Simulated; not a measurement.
ThN: input and output

Input file of the program:

```yaml
crystal:
  lattice:
    - [0.0, 3.711204, 0.0]
    - [6.556175, -1.855602, 0.0]
    - [0.538113, 0.0, -6.527018]
  atoms:
    - { symbol: "N", position: [0.0221, 0.0442, 0.9167] }
    - { symbol: "N", position: [0.9779, 0.9558, 0.0833] }
    - { symbol: Th, position: [0.3559, 0.7118, 0.908] }
    - { symbol: Th, position: [0.6441, 0.2882, 0.092] }
    - { symbol: "N", position: [0.2441, 0.4882, 0.2514] }
    - { symbol: "N", position: [0.7559, 0.5118, 0.7486] }
    - { symbol: Th, position: [0.154, 0.308, 0.6074] }
    - { symbol: Th, position: [0.846, 0.692, 0.3926] }
  symmetry: { tolerance: 0.0003 }
kpoints:
  mp_grid: { grid: [7, 7, 4], shift: [0, 0, 0] }
  band_path:
    path:
      - [0.0, 0.0, 0.0]
      - [0.54032557, -0.27016278, 0.0]
      - [0.45967443, -0.72983722, 0.0]
      - [0.0, -0.5, 0.0]
      - [0.0, 0.0, 0.0]
      - [0.0, -0.5, -0.5]
      - [0.46630824, -0.73315412, -0.5]
      - [0.53369176, -0.26684588, -0.5]
      - [0.0, 0.0, -0.5]
      - [0.0, 0.0, 0.0]
      - [0.5, -0.5, -0.5]
    npoints: 6
magnetization:
  spin_polarized: false
scf:
  occupations: { method: fermi_dirac }
  lower_state_search: "off"
  max_iter: 200
hamiltonian:
  pseudopotentials: { kind: paw }
  xc: pbesol
basis:
  ecutwfc: 420
  fft_grid_basis: typed
output:
  forces: true
  stress: true
  eigenvalues: true
  bader: true
  populations: true
  elf: true
  write_potential: true
  volumetric_format: npy
  dos:
    e_range: [-12, 8]
    de: 0.05
    projected: { site_lists: { "N": ["N"], Th: [Th] } }
checkpoint:
  read: saved_state
```

The run starts from an earlier solution of this cell. 

Parts of the output:

```
Pseudopotentials: kind: paw
Pseudopotential: N, paw, valence charge 5, recommended cutoff 420 eV (normal), N.paw
Pseudopotential: Th, paw, valence charge 12, recommended cutoff 420 eV (normal), Th.paw
Functional definition: PBEsol
  exchange = pbesol_x
  correlation = pbesol_c
Crystal: 8 atoms, lattice volume = 158.811 Å³
Basis set: ecut = 420 eV, 3109 PW (Γ), exchange–correlation on 50×96×90 points (8 copies of the dense FFT grid, shifted against one another)
Bands: 42, of which v1, the nominal top of the filled ones, is band 34 counted from 1 (33 counted from 0)
Symmetry: 4 space group operations
Space group: C2/m (ITA 12), of the structure as read, at distance tolerance 1.6e-3 Å
k-points: 60 of 196
Initial density: read from a saved state, or passed on in memory by an earlier SCF of this step, an earlier step, the calling program or the single point that the run made first
Functional: x = pbesol(κ = 0.804, μ = 0.1235), c = pbesol(β = 0.046)
SCF iter   1: F=—  Δρ=1.24e-3  dr2=1.93e-3
SCF iter   2: F=—  Δρ=6.63e-4  dr2=5.67e-4
SCF iter   3: F=—  Δρ=2.89e-4  dr2=1.94e-4
SCF iter   4: F=—  Δρ=7.58e-5  dr2=1.02e-5
SCF iter   5: F=—  Δρ=1.89e-5  dr2=7.38e-7
SCF iter   6: F=—  Δρ=9.49e-6  dr2=2.09e-7
SCF iter   7: F=-53746.2229 eV  Δρ=4.89e-6  dr2=4.40e-8
Free energy (F): -53746.2229 eV
Harris-Foulkes:  -53746.2229 eV  (|F-HF|=3.25e-8)
Internal energy: -53746.0485 eV  (E = F + TS)
E sigma→0 (E₀):  -53746.1357 eV
Entropy (-TS):   -0.1744 eV (-21.803 meV/atom)
Fermi energy:    14.4860 eV
--- Forces (eV/Å), atoms counted from 1 ---
  atom   1  N      3.5654     0.0000     7.3190
  atom   2  N     -3.5654     0.0000    -7.3190
  atom   3  Th     2.2000     0.0000     0.3092
  atom   4  Th    -2.2000     0.0000    -0.3092
  atom   5  N     -0.0132     0.0000     0.5669
  atom   6  N      0.0132     0.0000    -0.5669
  atom   7  Th    -2.4147     0.0000    -0.9320
  atom   8  Th     2.4147     0.0000     0.9320
--- Stress (GPa, compression-positive) ---
       -4.5606       0.0000       2.3960
        0.0000      -5.0592       0.0000
        2.3960       0.0000      -1.0683
  P = ⅓ Tr σ = -3.5627 GPa (-35.627 kbar)
--- Löwdin populations: 8 sites ---
  site symbol       q [e]
     0      N      5.2263
     1      N      5.2263
     2     Th     11.5418
     3     Th     11.5418
     4      N      5.4329
     5      N      5.4329
     6     Th     11.6698
     7     Th     11.6698
  spilling = 0.0038 (of n_electrons = 68.0000)
```

Origin: a known structure type with other elements, at an estimated volume, so it need not be a known compound. Caveats: many states at the Fermi level without spin polarisation, so a magnetic state may lie lower; atoms or cell far from equilibrium.

Run time: the run behind this (8 atoms in its input) took 2.1 min of wall time on one thread (processor not recorded). The program was a development build.
